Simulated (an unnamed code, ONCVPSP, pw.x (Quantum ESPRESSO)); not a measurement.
What a changed setting does to a pw.x run (bcc Si)

Potential: optimised norm-conserving Vanderbilt (ONCV), ONCVPSP 4.0.1.1 (patched build), PBEsol; core [Ne], reference 3s1.5 3p2.5; waves: 3s: rc 1.85 bohr, ncon 4, nbas 9, qcut 4.4 1/bohr, 2 projectors, debl 2 Ha; 3p: rc 2.25 bohr, ncon 4, nbas 9, qcut 3.2 1/bohr, 2 projectors, debl 2.5 Ha; local part: polynomial inside 0.82 bohr (lpopt 5, dvloc0 0 Ha); core correction: Teter function, fcfact 5.5, rcfact 1.55.

The reference run (k-mesh 15³, cutoffs 50/200 Ry, Fermi–Dirac 0.01 Ry, mixing_beta 0.4, conv_thr 1e-9, no spin) gives -0.33 GPa at 14.254 Å³/atom, where all-electron LAPW gives 0.14 GPa. This run, with its own iteration cap, changes k-mesh shift to 1.

```
&control
  calculation='scf', prefix='x', pseudo_dir='./', outdir='./tmp', tstress=.true., disk_io='none'
/
&system
  ibrav=0, nat=1, ntyp=1, ecutwfc=50, ecutrho=200, nbnd=9,
  occupations='smearing', smearing='fd', degauss=0.01
/
&electrons
  conv_thr=1e-09, mixing_beta=0.4, electron_maxstep=50
/
ATOMIC_SPECIES
Si 1.0 Si.UPF
CELL_PARAMETERS angstrom
  -1.52742158 1.52742158 1.52742158
  1.52742158 -1.52742158 1.52742158
  1.52742158 1.52742158 -1.52742158
ATOMIC_POSITIONS crystal
Si 0.0000 0.0000 0.0000
K_POINTS automatic
15 15 15 1 1 1
```

```bash
pw.x < Si.scf.in > Si.scf.out
```

Question: How does the run end?

Answer: It converges in 5 iterations; the free energy moves by +8.0 meV/atom and the pressure by +0.15 GPa.

```
Message from routine setup:
     using ibrav=0 with symmetry is DISCOURAGED, use correct ibrav instead
     lattice parameter (alat)  =       4.9994  a.u.
     unit-cell volume          =      96.1908 (a.u.)^3
     number of electrons       =         4.00
     number of Kohn-Sham states=            9
     kinetic-energy cutoff     =      50.0000  Ry
     charge density cutoff     =     200.0000  Ry
     scf convergence threshold =      1.0E-09
     Exchange-correlation= PBESOL
     number of k points=   120  Fermi-Dirac smearing, width (Ry)=  0.0100
     iteration #  1     ecut=    50.00 Ry     beta= 0.40
     total energy              =      -9.19219649 Ry
     estimated scf accuracy    <       0.00166548 Ry
     iteration #  2     ecut=    50.00 Ry     beta= 0.40
     total energy              =      -9.19202207 Ry
     estimated scf accuracy    <       0.00051421 Ry
     iteration #  3     ecut=    50.00 Ry     beta= 0.40
     total energy              =      -9.19205160 Ry
     estimated scf accuracy    <       0.00000484 Ry
     iteration #  4     ecut=    50.00 Ry     beta= 0.40
     total energy              =      -9.19205256 Ry
     estimated scf accuracy    <          7.1E-09 Ry
     iteration #  5     ecut=    50.00 Ry     beta= 0.40
     the Fermi energy is    10.7849 ev
!    total energy              =      -9.19205259 Ry
     estimated scf accuracy    <          8.9E-10 Ry
     smearing contrib. (-TS)   =      -0.00211197 Ry
     The total energy is F=E-TS. E is the sum of the following terms:
     one-electron contribution =       4.90174743 Ry
     hartree contribution      =       0.02583802 Ry
     xc contribution           =      -4.03098836 Ry
     ewald contribution        =     -10.08653771 Ry
     convergence has been achieved in   5 iterations
          total   stress  (Ry/bohr**3)                   (kbar)     P=       -1.84
     Message from routine punch:
     Nothing written, as per user request (disk_io='none')
```

The run took about 10 s on one core of a shared host (Neoverse-N1, 64 threads, 124 GiB, load 52).

The version of Quantum ESPRESSO was 7.5.
